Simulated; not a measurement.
Structure search for BeTe4

All numbers below come from DFT PBE, scalar-relativistic, plane waves, PAW. All cells share a 420 eV cutoff and Γ-centred k meshes spaced at most about 0.3 Å⁻¹ (about 0.25 or finer for metals, 2π included). No spin polarisation.

Formation energies are uncorrected and refer to the elements' standard structures at the same level.

Temperature and zero-point effects are left out. Only the structures computed here compete, so a lower one can exist. For metals, differences of a few meV/atom aren't resolved. No dispersion correction is applied, so the spacing and binding between layers, chains or molecules are poorly described (R3m, R3, C2/m), and this can change margins and order among such cells. Spin–orbit coupling, which can matter for Te, is left out. Kohn–Sham gaps at this level usually fall short of measured ones. The missing spin–orbit coupling can work the other way here. The reference form of Te is held partly by dispersion forces, which this level lacks.

Invented guesses were relaxed alike, and ends that match in structure were merged. ΔE counts from the first row. Coordination counts Te atoms around Be (those within 1.25 times the shortest such distance or 1.15 times the sum of covalent radii; a plus sign parts nearer from farther groups). The ends were matched against large subsets of the Crystallography Open Database and the Materials Project, so a missing match doesn't prove that a structure is unreported.

```csv
#,reached from,type and space group,atoms,Å³/atom,coordination,ΔE (meV/atom),gap on mesh (eV),in databases
1,a cell proposed by chemical analogy,R3m (No. 160),5,30.6,Be 4,0,0.36,no match
2,a cell proposed by chemical analogy,C2 (No. 5),5,30.1,Be 4,67,0.00,no match
3,random cell,R3 (No. 146),5,42.5,Be 3,133,0.58,no match
4,AlAu4 type (C2/m),C2/m (No. 12),5,28.2,Be 6,144,0.00,no match
5,random cell,P-1 (No. 2),5,35.0,Be 2+4,145,0.00,no match
6,SiF4 type (I-43m),I-43m (No. 217),5,29.0,Be 4,255,0.00,no match
```

The lowest: Space group R3m (No. 160), trigonal, a = 4.149 Å, c = 30.777 Å. Around Be lie 4 Te at 2.47–2.59 Å; around Te on its first site lie 1 Be at 2.59 Å and 3 Te at 3.05 Å; around Te on its second site lie 3 Be at 2.47 Å; around Te on its third site lie 6 Te at 3.03–3.05 Å; Te on its fourth site has 3 Te at 3.03 Å. Its energy over the elements is −0.009 eV/atom. The formation energy is too near zero to say whether this cell lies below the elements. An observed structure of this formula, if there is one, may be missing.

Space group R3m:H (No. 160). a = 4.149 Å, b = 4.149 Å, c = 30.777 Å, α = 90.00°, β = 90.00°, γ = 120.00°
| atom | site | symmetry | x | y | z |
| --- | --- | --- | --- | --- | --- |
| Be | 3a | 3m | 0.6667 | 0.3333 | 0.2537 |
| Te | 3a | 3m | 0.0000 | 0.0000 | 0.0047 |
| Te | 3a | 3m | 0.0000 | 0.0000 | 0.2336 |
| Te | 3a | 3m | 0.6667 | 0.3333 | 0.0662 |
| Te | 3a | 3m | 0.3333 | 0.6667 | 0.1263 |

The second: Space group C2 (No. 5), monoclinic, a = 6.671 Å, b = 5.156 Å, c = 9.039 Å, β = 104.4°. Around Be lie 4 Te at 2.50 Å; around Te on its first site lie 2 Be at 2.50 Å and 1 Te at 2.96 Å; around Te on its second site lie 1 Te at 2.73 Å and 1 Te at 2.96 Å. Counting Te atoms around Be, the first and the second both have Be 4. The first holds Te–Te nets (shortest 3.03 Å); the second holds Te–Te units of three or more atoms (shortest 2.73 Å). Cells relaxed within their symmetry can be saddle points.

```
CELL_PARAMETERS angstrom
3.33552 -2.57787 0.00000
3.33552 2.57787 0.00000
-2.25524 0.00000 8.75332
ATOMIC_POSITIONS crystal
Be 0.97324 0.02676 0.00000
Te 0.01195 0.45378 0.85150
Te 0.54622 0.98805 0.14850
Te 0.58049 0.79589 0.60339
Te 0.20411 0.41951 0.39661
```

Some structure types and database cells were kept out of the candidates from the start, so a known form may be missing.

The lowest cell is best read as a BeTe sheet joined to a neutral, tellurene-like Te slab. Divalent Be can reduce only one of the four Te atoms to telluride, so the others must share electrons among themselves. The three Be–Te contacts at 2.47 Å belong to the sheet, while the longer one at 2.59 Å probably reflects lone-pair donation from the slab. Within the slab, Te–Te distances of 3.03–3.05 Å suggest electron-rich multicentre bonding rather than ordinary single bonds.

This electron count is compatible with the gap of 0.36 eV. Fourfold Be alone does not secure a low energy: the SiF4-type cell has it too, yet lies highest, probably because its arrangement suits terminal halides better than electron-poor Te. In the C2 cell, the Te units could formally be closed-shell tetratelluride, so its vanishing gap suggests band overlap between units.

Since zinc-blende BeTe is a robust compound, a formation energy near zero makes separation into BeTe and Te the likely fate, though that reaction was not computed.
